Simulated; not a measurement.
# Structure search for In2Ge

Theory: DFT PBE, scalar-relativistic, plane waves, PAW. Settings: cutoff 420 eV, Γ-centred meshes spaced at most about 0.3 Å⁻¹, and about 0.25 Å⁻¹ or finer for metals (2π included), Gaussian smearing. No spin polarisation.

The zero of energy is the elements' standard structures at the same level; no fitted shifts are applied.

All energies are static (0 K, no zero-point motion). Only the structures computed here compete, so a lower one can exist. For metals, differences of a few meV/atom aren't resolved.

Invented guesses were relaxed alike, and ends that match in structure were merged. ΔE counts from the first row. Coordination counts Ge atoms around In (those within 1.25 times the shortest such distance or 1.15 times the sum of covalent radii, 1.27 where that leaves under three; a plus sign parts nearer from farther groups; the shortest distance is added where it exceeds 1.18 times the sum of covalent radii). The ends were matched against large subsets of the Crystallography Open Database and the Materials Project, so a missing match doesn't prove that a structure is unreported.

```csv
#,reached from,type and space group,atoms,Å³/atom,coordination,ΔE (meV/atom),gap on mesh (eV),in databases
1,ordered superstructure of fcc,P-3m1 (No. 164),3,24.8,In 3 from 3.1 Å,0,0.00,no match
2,CaC2 type (I4/mmm),"MoSi2 (C11b), I4/mmm (No. 139)",3,24.6,In 4+1 from 3.1 Å,4,0.00,no match
3,2H molybdenite type (P6_3/mmc),"anti-2H molybdenite, P6_3/mmc (No. 194)",6,25.3,In 3,16,0.00,no match
4,AlB2 type (P6/mmm),P6/mmm (No. 191),3,25.0,In 6 from 3.4 Å,62,0.00,no match
```

The first two are tied within the noise. The first: Space group P-3m1 (No. 164), trigonal, a = 3.327 Å, c = 7.746 Å. In is surrounded by 3 Ge at 3.13 Å and 9 In at 3.33–3.40 Å; around Ge lie 6 In at 3.13 Å and 6 Ge at 3.33 Å. Its energy over the elements is +0.15 eV/atom. The separate elements lie lower, so it is unstable against them. An observed structure of this formula, if there is one, may be missing.

```cif
data_structure
_symmetry_space_group_name_H-M 'P 1'
_symmetry_Int_Tables_number 1
_cell_length_a 3.3270
_cell_length_b 3.3270
_cell_length_c 7.7464
_cell_angle_alpha 90.000
_cell_angle_beta 90.000
_cell_angle_gamma 120.000
_cell_volume 74.26
loop_
_atom_site_label
_atom_site_type_symbol
_atom_site_fract_x
_atom_site_fract_y
_atom_site_fract_z
_atom_site_occupancy
In1 In 0.33333 0.66667 0.68072 1
In2 In 0.66667 0.33333 0.31928 1
Ge1 Ge 0.00000 0.00000 0.00000 1
```

The second: Space group I4/mmm (No. 139), tetragonal, a = 3.820 Å, c = 10.102 Å. In has 4 Ge at 3.14 Å, 5 In at 3.20–3.27 Å, 1 Ge at 3.45 Å and 4 In at 3.82 Å; around Ge lie 8 In at 3.14 Å, 2 In at 3.45 Å and 4 Ge at 3.82 Å. Counting Ge atoms around In, the first has In 3 from 3.1 Å and the second has In 4+1 from 3.1 Å. Cells relaxed within their symmetry can be saddle points.

```cif
data_structure
_symmetry_space_group_name_H-M 'I4/mmm'
_symmetry_Int_Tables_number 139
_cell_length_a 3.8201
_cell_length_b 3.8201
_cell_length_c 10.1017
_cell_angle_alpha 90.000
_cell_angle_beta 90.000
_cell_angle_gamma 90.000
_cell_volume 147.42
loop_
_atom_site_label
_atom_site_type_symbol
_atom_site_symmetry_multiplicity
_atom_site_Wyckoff_symbol
_atom_site_fract_x
_atom_site_fract_y
_atom_site_fract_z
_atom_site_occupancy
In1 In 4 e 0.50000 0.50000 0.15844 1
Ge1 Ge 2 a 0.00000 0.00000 0.00000 1
```
